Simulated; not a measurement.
Free-standing sheet of LaSeCl, relaxed with PBE+D3(BJ):

```
La Se Cl
1.0
     4.15964    0.00000    0.00000
    -2.07982    3.60236    0.00000
     0.00000    0.00000   32.00000
La Se Cl
1 1 1
Direct
  0.00000 0.00000 0.50245
  0.33333 0.66667 0.55268
  0.33333 0.66667 0.44487
```

All runs: unnamed code, plane waves and PAW. First level: PBE+D3(BJ), scalar-relativistic. Plane waves to 420 eV, a k mesh through Γ of 9×9×1 on the computed 3-atom cell and Gaussian smearing (0.02 eV); no spin polarisation. The sheet is isolated along c (Coulomb cut-off).

For this level, the band gap on the sampled k points is 2.35 eV. The least direct gap is 2.35 eV (the gap is direct). The ionisation potential from the Kohn-Sham band edge is 7.11 eV (top face), 6.43 eV (bottom face) and the electron affinity from the Kohn-Sham band edge is 4.77 eV (top face), 4.08 eV (bottom face).

**Question.** What does PBE+D3(BJ) with spin-orbit coupling give at the same atoms (9×9×1 mesh, 420 eV)?

**Answer.** Band gap on the sampled k points 2.28 eV; least direct gap 2.29 eV (the gap is direct); ionisation potential from the Kohn-Sham band edge 7.06 eV (top face), 6.37 eV (bottom face); electron affinity from the Kohn-Sham band edge 4.77 eV (top face), 4.08 eV (bottom face).

Empty f levels come out too low without a Hubbard U and can form the conduction band's edge or flat bands above it. The sheet is a generated trial structure of the 1H type, which may not exist.

Spin-orbit coupling narrows the gap by 0.06 eV: against the vacuum the valence top moves by +0.06 eV and the conduction bottom by -0.01 eV.

Wall time of the runs with 3 atoms in the input: PBE+D3(BJ) single point, 47 s; PBE+D3(BJ) single point with spin-orbit coupling, 2.4 min. They ran on 2 threads of Arm Neoverse V1. Launch command: `dft run input.yaml --threads 2 --pin off --max-ram 5632MiB --backend cpu --events-out ev --progress --plain --runs-dir out`. This isn't a like-for-like benchmark. The hosts were shared, and the program was a development build.
